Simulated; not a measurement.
Method: DFT PBE, scalar-relativistic, plane waves, PAW. Settings: cutoff 420 eV, Γ-centred meshes spaced at most about 0.3 Å⁻¹, and about 0.25 Å⁻¹ or finer for metals (2π included), Gaussian smearing. No spin polarisation.

Energies over the elements count from the elements' standard structures at the same level (O₂ as a molecule), with no fitted energy shifts.

All energies are static (0 K, no zero-point motion). Larger cells and other orderings weren't all tried, so the list isn't exhaustive. These runs have no spin–orbit coupling, which can matter for Te. The reference form of Te is held partly by dispersion forces, which this level lacks.

A search for ZnCd2TeO2 gave 4 distinct relaxed structures. Coordination counts O or Te atoms around Cd and Zn (for each partner element, those within 1.25 times its shortest distance or 1.15 times the sum of covalent radii, where it is the nearest in units of that sum or under 1.3; a plus sign parts groups by distance over the sum of covalent radii; the shortest distance is added where it exceeds 1.18 times the sum of covalent radii). Cells relaxed within their symmetry can be saddle points.

Question: Which structure of ZnCd2TeO2 came out lowest?

Answer: The one with space group P4/mmm (No. 123), reached from: random cell. It has a = 3.260 Å, c = 11.004 Å, 19.5 Å³/atom, no gap on the mesh. Zn is surrounded by 2 O at 1.90 Å; Cd is surrounded by 4 O at 2.40 Å and 1 Te at 2.94 Å; around Te lie 2 Cd at 2.94 Å and 4 Te at 3.26 Å; around O lie 1 Zn at 1.90 Å and 4 Cd at 2.40 Å. Its energy over the elements is −0.60 eV/atom. A negative formation energy is needed for stability but isn't enough: competing phases decide. An observed structure of this formula, if there is one, may be missing.

```
Zn Cd Te O
1.0
     3.26047    0.00000    0.00000
     0.00000    3.26047    0.00000
     0.00000    0.00000   11.00376
Zn Cd Te O
1 2 1 2
Direct
  0.00000 0.00000 0.50000
  0.50000 0.50000 0.73314
  0.50000 0.50000 0.26686
  0.50000 0.50000 0.00000
  0.00000 0.00000 0.67236
  0.00000 0.00000 0.32764
```

Question: How much higher is the P-3m1 structure with 18.0 Å³/atom and coordination Zn 2 from 4.8 Å, Cd 3 from 3.6 Å (reached from: LiYbCu2P2 type (P-3m1))?

Answer: 0.39 eV/atom. It has no gap on its mesh.

Question: How much higher is the Fd-3m structure with 25.9 Å³/atom and coordination Zn 4+6 from 4.7 Å, Cd 6 from 4.5 Å (reached from: random cell)?

Answer: 0.96 eV/atom. It has no gap on its mesh.

Some candidate types were left out of the draw beforehand, so a known form may be missing.
